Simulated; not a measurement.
Computed with an electronic-structure code, DFT PBE, scalar-relativistic, plane waves, PAW. Settings: cutoff 420 eV, Γ-centred meshes spaced at most about 0.3 Å⁻¹, and about 0.25 Å⁻¹ or finer for metals (2π included), Gaussian smearing. No spin polarisation.

Temperature and zero-point effects are left out.

Two relaxed structures of Ge2Cl:

A.

Space group Pmna (No. 53). a = 4.152 Å, b = 13.573 Å, c = 6.135 Å, α = 90.00°, β = 90.00°, γ = 90.00°
```
atom  site  symmetry       x       y       z
  Ge    4h       m..  0.5000  0.7889  0.3644
  Ge    4h       m..  0.5000  0.0718  0.3686
  Cl    4h       m..  0.5000  0.6441  0.5147
```

B.

Space group R-3m:H (No. 166). a = 4.127 Å, b = 4.127 Å, c = 35.418 Å, α = 90.00°, β = 90.00°, γ = 120.00°
```tsv
atom	site	symmetry	x	y	z
Ge	6c	3m	0.3333	0.6667	0.9429
Ge	6c	3m	0.3333	0.6667	0.7018
Cl	6c	3m	0.3333	0.6667	0.8814
```

Question: Which would you expect to be lower, and how large is the difference?

Answer: B is lower, by 21 meV/atom. A has space group Pmna (No. 53), 28.8 Å³/atom and no gap on its mesh; B has space group R-3m (No. 166), 29.0 Å³/atom and no gap. Counting Cl atoms around Ge (those within 1.25 times the shortest such distance or 1.15 times the sum of covalent radii; a plus sign parts nearer from farther groups; the shortest distance is added where it is long for a bond; a slash parts the counts of unlike sites), A has Ge 1/1+2 from 3.9 Å and B has Ge 1/3 from 3.8 Å. A and B both hold Ge–Ge nets. In A, around Ge on its first site lie 1 Cl at 2.17 Å and 3 Ge at 2.50–2.51 Å; around Ge on its second site lie 4 Ge at 2.50–2.54 Å; Cl is surrounded by 1 Ge at 2.17 Å. In B, Ge on its first site is surrounded by 1 Cl at 2.18 Å and 3 Ge at 2.51 Å; around Ge on its second site lie 4 Ge at 2.49–2.51 Å; around Cl lies 1 Ge at 2.18 Å. Both come from invented guesses.

The k mesh leaves some 4 meV/atom of noise in the energy of each metallic cell. Weakly bound directions are ill-defined at this level, which has no dispersion term (Pmna, R-3m), and this can change margins and order among such cells. Cells relaxed within their symmetry can be saddle points.
